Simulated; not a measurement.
A trial structure of MnPdC6N6 was built thus: cyanide-bridged rock-salt net of two metals, 0 guest cations a cell (Fm-3m, No. 225). The dimensions are guesses.

```xyz
14
Lattice="0.0000 5.1380 5.1380 5.1380 0.0000 5.1380 5.1380 5.1380 0.0000" Properties=species:S:1:pos:R:3 pbc="T T T"
Mn    5.1380    5.1380    5.1380
Pd    0.0000    0.0000    0.0000
C     1.9380    5.1380    5.1380
C     5.1380    1.9380    5.1380
C     5.1380    5.1380    1.9380
C     8.3380    5.1380    5.1380
C     5.1380    8.3380    5.1380
C     5.1380    5.1380    8.3380
N     3.1080    5.1380    5.1380
N     5.1380    3.1080    5.1380
N     5.1380    5.1380    3.1080
N     7.1680    5.1380    5.1380
N     5.1380    7.1680    5.1380
N     5.1380    5.1380    7.1680
```

All numbers below come from an electronic-structure code, DFT PBE, scalar-relativistic, plane waves, PAW. Cutoff 420 eV, Gaussian smearing, Γ-centred meshes. Cell and atoms relax first on a coarse mesh and then on a converged one. In between, the cell is made exact in the group found at 0.06 Å. The steps can't lower the symmetry of their start. Collinear spin, starting moments Mn 4.0 μB.

A guess keeps its type if space group and coordination stay and the shape of the cell changes little (axis ratios within about 15 %, angles within 6°); the volume may change.

**Question.** Will the relaxed cell still be of the starting type?

**Answer.** It keeps its type. The symmetry stays Fm-3m (No. 225). The volume per atom grows by 14.3 %, from 19.4 to 22.2 Å³. The shortest distance goes from 1.17 Å (C–N) to 1.16 Å (C–N). Counting neighbours within 15 % of an atom's shortest distance, the start has C 1, Mn 6, N 1, Pd 6 and the end C 1, Mn 6, N 1, Pd 6.

Energies over the elements count from the elements' standard structures at the same level (N₂ as a molecule), with no fitted energy shifts.

**Question.** At what energy does it end?

**Answer.** +0.438 eV/atom. It can't be a ground state, since the elements alone are lower.

The last run used collinear spin, a 6×6×6 mesh for its 14-atom cell and Gaussian smearing of 0.02 eV. The reference form of C is held partly by dispersion forces, which this level lacks. The magnetic state reached may not be the lowest. Symmetry constrained the relaxation, so the result can be a saddle point.

Wall-clock times with 14 atoms in the input, where recorded: PBE single point, 15 s; PBE cell relaxation (2 runs), 71 to 80 s each. They ran on one thread of Intel Xeon 6975P-C (Granite Rapids). Launch command: `dft run input.yaml --threads 1 --pin off --max-ram 2560MiB --backend cpu --events-out ev --progress --plain --runs-dir out`. The times give a sense of scale, and aren't a controlled comparison. The hosts were shared, and the program was a development build.
